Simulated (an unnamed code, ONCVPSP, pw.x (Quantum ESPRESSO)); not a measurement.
**From atom to crystal: ONCV potential for gallium (Ga)**

ONCVPSP 4.0.1 input, shortened (lines: element, Z, core and valence counts, functional; n l f; lmax; l rc ep ncon nbas qcut; lloc lpopt rc5 dvloc0; l nproj debl; icmod fcfact rcfact), LDA (Perdew-Wang 92), scalar-relativistic:

```
  Ga 31.00    6    2  -001012      upf
    1    0    2.00
    2    0    2.00
    2    1    6.00
    3    0    2.00
    3    1    6.00
    3    2   10.00
    4    0    1.50
    4    1    1.50
    2
    0    1.80    0.00    4    7    3.30
    1    2.75    0.00    4    8    2.40
    2    2.40    0.36    4    8    3.70
    4    5    1.50    0.00
    0    2    1.80
    1    2    2.50
    2    2    2.90
    3    3.00    1.35
```

Atomic tests: cutoffs needed: 14 Ha and 33 Ha (the cutoffs (Ha) at which the residual kinetic energy of the hardest occupied pseudo-wave falls to 1 and 0.1 mHa per electron) The cutoffs count occupied waves only; projector 2 of the d channel, the hardest unoccupied one, needs 50 Ha at the loose tolerance.; ghost test: no bound ghost flagged; GHOST(+) flagged for s at 103.7 eV; largest excitation error: -61 meV (all-electron minus pseudo) for 4s1 4p0, out of 4 test configurations.

Crystal test: diamond Ga in pw.x 7.5, no spin, 8³ k-points, Fermi–Dirac smearing 0.01 Ry, cutoffs 80/320 Ry. The reference is all-electron LAPW (unnamed code) with the same functional, mesh and smearing; V0 and B0 come from Birch–Murnaghan fits to the pressures at five volumes. Errors are pseudo minus all-electron; Δ is the rms difference of the E(V) curves that follow from these fits, minima aligned, over ±6 % about the mean V0. Mesh and smearing are coarse, so the numbers serve the comparison and aren't converged zero-temperature values; the lattice is a test structure that the element need not adopt.

All-electron: a0 = 5.683 Å (V0 = 22.94 Å³/atom), B0 = 48.4 GPa.

Task: How far does the potential miss the all-electron equation of state?

Result: mean pressure error (GPa): -1.33; a0 (Å): 5.630; a0 error (%): -0.93; B0 error (%): +2.9; Δ (meV/atom): 6.8. The largest radius (2.75 bohr) exceeds half the bond length (2.32 bohr), so the spheres overlap, which is one possible source of error among others. This is a poor potential for the solid.

```json
{"V (Å³/atom)": "21.773", "P all-electron (GPa)": "2.85", "P pseudo (GPa)": "1.27"}
{"V (Å³/atom)": "22.346", "P all-electron (GPa)": "1.35", "P pseudo (GPa)": "-0.09"}
{"V (Å³/atom)": "22.919", "P all-electron (GPa)": "0.04", "P pseudo (GPa)": "-1.27"}
{"V (Å³/atom)": "23.492", "P all-electron (GPa)": "-1.09", "P pseudo (GPa)": "-2.30"}
{"V (Å³/atom)": "24.065", "P all-electron (GPa)": "-2.07", "P pseudo (GPa)": "-3.19"}
```

Task: At the middle volume, how do free energy and pressure move when the wave cutoff is lowered (ecutrho kept at four times it)?

Result:

| cutoff (Ry) | shift of F (meV/atom) | shift of P (GPa) |
| --- | --- | --- |
| 36 | +29.2 | +0.02 |
| 48 | +24.0 | -0.15 |
| 64 | +6.6 | -0.20 |

The run at the middle volume (29 k-points, 7 iterations) took about 14 s on one core of a shared host (Intel(R) Xeon(R) Platinum 8488C, 192 threads, 744 GiB, load 48).
